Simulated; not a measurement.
All numbers below come from DFT PBE, scalar-relativistic, plane waves, PAW. Cutoff 420 eV, Γ-centred meshes of about 0.25 Å⁻¹ or finer for metals and 0.3 Å⁻¹ for insulators (2π included), Gaussian smearing. These runs have no spin polarisation.

A search over trial structures of Zr4VSe gave this relaxed cell.

```
CELL_PARAMETERS angstrom
6.41684 0.00000 0.00000
0.00000 6.41684 0.00000
0.00000 0.00000 6.03507
ATOMIC_POSITIONS crystal
Zr 0.16182 0.67186 0.00000
Zr 0.32814 0.16182 0.00000
Zr 0.83818 0.67186 0.50000
Zr 0.16182 0.32814 0.50000
Zr 0.83818 0.32814 0.00000
Zr 0.67186 0.16182 0.50000
Zr 0.32814 0.83818 0.50000
Zr 0.67186 0.83818 0.00000
V 0.00000 0.00000 0.75000
V 0.00000 0.00000 0.25000
Se 0.50000 0.50000 0.75000
Se 0.50000 0.50000 0.25000
```

Question: Is this structure dynamically stable?

Answer: As far as tested, yes. The phonons at Γ show no imaginary mode. (Phonon run: 6×6×6 k mesh, Gaussian smearing of 0.10 eV.) After random moves of the atoms it relaxes back. Other q points weren't tested. The optical modes at Γ run from 38 to 250 cm⁻¹. Zr has 2 V at 2.79 Å, 2 Se at 2.86 Å, 1 Zr at 3.03 Å, 6 Zr at 3.32–3.44 Å and 4 Zr at 3.66–3.74 Å; around V lie 8 Zr at 2.79 Å and 2 V at 3.02 Å; Se has 8 Zr at 2.86 Å and 2 Se at 3.02 Å.

Spin polarisation was left out, though V can carry moments; a magnetic state may lie lower. No Hubbard U is applied to the 3d shell of V. Phonons of metals hang on the k mesh and the smearing.

Wall time of the runs, where recorded: PBE cell relaxation (12 atoms), 2.7 min on one thread; PBE phonon run, 29 min on 3 threads. They ran on Intel Xeon 6975P-C (Granite Rapids). Launch command of the longer: `dft run input.yaml --threads 3 --pin off --max-ram 7680MiB --backend cpu --events-out ev --progress --plain --runs-dir out`. This isn't a like-for-like benchmark. The hosts were shared, so the times are rough. The program was a development build.
